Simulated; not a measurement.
The calculation used DFT PBE, scalar-relativistic, plane waves, PAW. All cells share a 420 eV cutoff and Γ-centred k meshes spaced at most about 0.3 Å⁻¹ (about 0.25 or finer for metals, 2π included). No spin polarisation.

These are static total energies at zero pressure.

Two relaxed structures of BaPtPbSe3:

A.

```
CELL_PARAMETERS angstrom
4.74165 0.00000 0.00000
0.00000 4.74165 0.00000
0.00000 0.00000 7.65273
ATOMIC_POSITIONS crystal
Ba 0.00000 0.00000 0.31122
Pt 0.50000 0.50000 0.86365
Pb 0.00000 0.00000 0.76581
Se 0.50000 0.00000 0.99457
Se 0.00000 0.50000 0.99457
Se 0.50000 0.50000 0.50384
```

B.

```
CELL_PARAMETERS angstrom
9.35882 -2.12638 0.00000
9.35882 2.12638 0.00000
-0.17808 0.00000 4.78047
ATOMIC_POSITIONS crystal
Ba 0.24494 0.24494 0.61935
Pt 0.65520 0.65520 0.12415
Pb 0.94321 0.94321 0.32231
Se 0.09636 0.09636 0.07249
Se 0.78549 0.78549 0.11685
Se 0.42410 0.42410 0.70386
```

Problem. Which form is favoured at zero pressure, and by what margin per atom?

Solution. B is lower, by 104 meV/atom. A has space group P4mm (No. 99), 28.7 Å³/atom and no gap on its mesh; B has space group Cm (No. 8), 31.7 Å³/atom and no gap. Counting Se atoms around Ba, Pb and Pt (those within 1.25 times the shortest such distance or 1.15 times the sum of covalent radii), A has Ba 8, Pt 5, Pb 4 and B has Ba 7, Pt 3, Pb 4. The lower one is the more open, so pressure narrows the difference. Both come from invented guesses.

Spin–orbit coupling, which can matter for Pb and Pt, is left out. Cells relaxed within their symmetry can be saddle points.
